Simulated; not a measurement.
**Stability checks on a candidate for Dy₂O₃**

The cell was found from a structure generator's guess, not taken from experiment.

Computed with DFT PBE, scalar-relativistic, plane waves, PAW, and for the lanthanide a 4f-in-core norm-conserving potential. Plane waves to 630 eV, a 6×6×4 mesh through Γ for the 5-atom cell and 0.02 eV Gaussian smearing; no spin polarisation.

Space group P-3m1 (No. 164). a = 3.666 Å, b = 3.666 Å, c = 5.877 Å, α = 90.00°, β = 90.00°, γ = 120.00°
```json
{"atom": "Dy", "site": "2d", "symmetry": "3m.", "x": "0.3333", "y": "0.6667", "z": "0.2507"}
{"atom": "O", "site": "1a", "symmetry": "-3m.", "x": "0.0000", "y": "0.0000", "z": "0.0000"}
{"atom": "O", "site": "2d", "symmetry": "3m.", "x": "0.3333", "y": "0.6667", "z": "0.6454"}
```

Energies over the elements count from the elements' standard structures at the same level (O₂ as a molecule), with no fitted energy shifts.

Problem. These tests were run: energy against the elements; random kick, then relaxation without symmetry; phonons on a 2×2×1 q mesh; elastic tensor. What do they show?

Solution.

```csv
test,result
energy against the elements,−3.515 eV/atom
"random kick, then relaxation without symmetry",returns
phonons on a 2×2×1 q mesh,"no imaginary mode on the mesh, but the interpolation dips to 8i cm⁻¹ between its points"
elastic tensor,least eigenvalue 11 GPa
```

It fails none of these tests. Other phases of the system weren't compared here, so this isn't yet thermodynamic stability.

The kick test ran on a coarse mesh. The run for the phonons used a 6×6×4 k mesh. The run for the elastic tensor used a 6×6×4 k mesh.

The lanthanide is trivalent by construction, without f bands, f moments or other valences. The reference runs of the other elements, and any phases without the lanthanide, used 420 eV, which shifts energies against them by under 10 meV/atom. The lanthanide's reference is the lowest of its hcp, dhcp and fcc cells.

Wall time of the runs, where recorded: PBE single point (5 atoms), 15 s; PBE cell relaxation (2 runs, 5 atoms), 42 s to 2.3 min each; PBE elastic-constant run (5 atoms), 9.2 min; PBE phonon run, 12 min. They ran on one thread of AMD EPYC (Zen 3). Launch command: `dft run input.yaml --threads 1 --pin off --max-ram 2560MiB --backend cpu --events-out ev --progress --plain --runs-dir out`. This isn't a like-for-like benchmark. The hosts were shared, so the times are rough. The program was a development build.
